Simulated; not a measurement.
Structure optimisation: beryllium, beta-Sn type

Method: DFT, revPBE, plane waves (420 eV) with PAW, scalar-relativistic. The PAW files were generated under PBE, with cores re-solved for the functional.

k-point mesh 16×16×11, Fermi-Dirac smearing 0.1 eV, no spin polarisation. Cell and atoms relax.

Starting structure:

```
CELL_PARAMETERS angstrom
-1.98325 1.98325 1.08285
1.98325 -1.98325 1.08285
1.98325 1.98325 -1.08285
ATOMIC_POSITIONS crystal
Be 0.00000 0.00000 0.00000
Be 0.75000 0.25000 0.50000
```

Task: What cell does the relaxation end in?

Result: P6_3/mmc with a = 2.282 Å, c = 3.584 Å (c/a = 1.571); 8.08 Å³ per atom against 8.52 at the start (-5.1 %).

The cell has left the beta-Sn structure type; it ends in P6_3/mmc.

Task: How much energy does the relaxation gain?

Result: 772.2 meV per atom.

The k-point mesh keeps fewer symmetry operations than the starting structure has, so the cell can leave it.

Time and hardware: the revPBE relaxation behind this (2 atoms in its input) took 55 s on 2 threads (processor not recorded). The program was a development build.
